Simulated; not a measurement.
Relaxation: KLuTe2

The command:

```bash
dft run input.yaml --threads 2 --pin off --max-ram 2560MiB --backend cpu --events-out ev --progress --plain --runs-dir out
```

The input file (plane waves):

```yaml
crystal:
  lattice:
    - [4.18976007, -0.00960218, 0.05200608]
    - [-2.10319642, 3.65228774, -0.0629846]
    - [0.10467619, -2.51305257, 8.09026063]
  atoms:
    - { symbol: Te, position: [0.231794, 0.462565, 0.697282] }
    - { symbol: Te, position: [0.753167, 0.531107, 0.300476] }
    - { symbol: Lu, position: [0.514297, 0.009053, 0.49967] }
    - { symbol: K, position: [0.011622, 0.992513, 0.997286] }
kpoints:
  mp_grid: { grid: [5, 5, 3], shift: [0.0, 0.5, 0.5] }
magnetization:
  spin_polarized: false
scf:
  occupations: { method: gaussian, width: 0.2481 }
  lower_state_search: "off"
hamiltonian:
  pseudopotentials: { kind: paw }
  xc: r2scan
basis:
  ecutwfc: 500
  fft_grid_basis: typed
relax:
  max_steps: 40
output:
  forces: true
  stress: true
  eigenvalues: true
  bader: true
  populations: true
  elf: true
  write_potential: true
  volumetric_format: npy
  dos:
    e_range: [-12, 8]
    de: 0.05
    projected: { site_lists: { K: [K], Lu: [Lu], Te: [Te] } }
checkpoint:
  read: saved_state
```

Origin of the cell: a known structure type with other elements, at an estimated volume, so it need not be a known compound.

The saved state is a converged single point of the same cell.

Steps:

| step | ΔF (meV/atom) | max force component (eV/Å) | SCF iterations | step was |
| --- | --- | --- | --- | --- |
| 1 | 0.0 | 1.188 | 7 | accepted |
| 2 | -38.4 | 0.550 | 7 | accepted |
| 3 | -45.8 | 0.153 | 6 | accepted |
| 4 | -46.5 | 0.009 | 5 | accepted |
| 5 | -46.5 | 0.009 | 3 | accepted |

The starting structure.

Space group P1 (No. 1); the run's cell has a = 4.190 Å, b = 4.215 Å, c = 8.472 Å, α = 106.11°, β = 88.57°, γ = 120.07°. Shortest distances: Lu–Te 2.82 Å, K–Te 3.33 Å.

After:

Space group P-1 (No. 2); the run's cell has a = 4.190 Å, b = 4.215 Å, c = 8.472 Å, α = 106.11°, β = 88.57°, γ = 120.07°. Shortest distances: Lu–Te 2.95 Å, K–Te 3.28 Å.

```xyz
4
Lattice="4.1898 -0.0096 0.0520 -2.1032 3.6523 -0.0630 0.1047 -2.5131 8.0903" Properties=species:S:1:pos:R:3 pbc="T T T"
Te    0.0642   -0.0373    5.7430
Te    2.1545    1.1648    2.3151
Lu    2.1609   -1.2624    4.0606
K    -1.9846    1.1382    8.0171
```

```yaml
Free_energy_lowered_by: 46.5 meV/atom
Final_pressure: 4.64 GPa
Relaxation_steps_listed: 5
```

Caveats: no spin-orbit coupling, though heavy elements are present; the SCF threshold is looser than advised for a stress; wide smearing.

Time: 5.3 min on 2 threads of Arm Neoverse N1, on a shared host, peak memory 0.96 GiB, from a saved density.
